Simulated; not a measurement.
This trial cell of Zn3CdSe4 was written down by chemical analogy (Pmn2_1, No. 31). Its size is a guess.

```cif
data_structure
_symmetry_space_group_name_H-M 'Pmn2_1'
_symmetry_Int_Tables_number 31
_cell_length_a 8.1200
_cell_length_b 7.0300
_cell_length_c 6.6300
_cell_angle_alpha 90.000
_cell_angle_beta 90.000
_cell_angle_gamma 90.000
_cell_volume 378.46
loop_
_atom_site_label
_atom_site_type_symbol
_atom_site_symmetry_multiplicity
_atom_site_Wyckoff_symbol
_atom_site_fract_x
_atom_site_fract_y
_atom_site_fract_z
_atom_site_occupancy
Zn1 Zn 4 b 0.75000 0.66670 0.50000 1
Zn2 Zn 2 a 0.00000 0.16670 0.50000 1
Cd1 Cd 2 a 0.50000 0.16670 0.50000 1
Se1 Se 4 b 0.25000 0.33330 0.37500 1
Se2 Se 2 a 0.00000 0.83330 0.38500 1
Se3 Se 2 a 0.50000 0.83330 0.37500 1
```

The calculation used DFT PBE, scalar-relativistic, plane waves, PAW. Cutoff 420 eV, Gaussian smearing, Γ-centred meshes. Cell and atoms relax first on a coarse mesh, the cell is then made exact in the group found at 0.06 to 0.08 Å, and last on a converged mesh; the steps can't lower the symmetry of their start. No spin polarisation.

A guess keeps its type if space group and coordination stay and the shape of the cell changes little (axis ratios within about 15 %, angles within 6°); the volume may change.

Question: Does this structure survive the relaxation?

Answer: It keeps its type. The symmetry stays Pmn2_1 (No. 31). The volume per atom grows by 5.6 %, from 23.7 to 25.0 Å³. The shortest distance goes from 2.46 Å (Zn–Se) to 2.48 Å (Zn–Se). Counting neighbours within 15 % of an atom's shortest distance, the start has Cd 4, Se 4, Zn 4 and the end Cd 4, Se 4, Zn 4.

The zero of energy is the elements' standard structures at the same level; no fitted shifts are applied.

Question: At what energy does it end?

Answer: −0.685 eV/atom. Whether it is stable depends on the other phases of the system, which aren't compared here.

The last run used a 4×4×4 mesh for its 16-atom cell and Gaussian smearing of 0.02 eV. The reference form of Se is held partly by dispersion forces, which this level lacks. A later test with randomly moved atoms came back to the same energy, though modes that don't fit the test's cell weren't probed.

Time and hardware: of two of the runs behind this (PBE cell relaxation; inputs of 16 atoms), the shorter needed 74 s of wall time and the longer 6.6 min, on one thread of Intel Xeon 6975P-C (Granite Rapids). Launch command: `dft run input.yaml --threads 1 --pin off --max-ram 2560MiB --backend cpu --events-out ev --progress --plain --runs-dir out`. The hosts were shared with other jobs. The program was a development build.
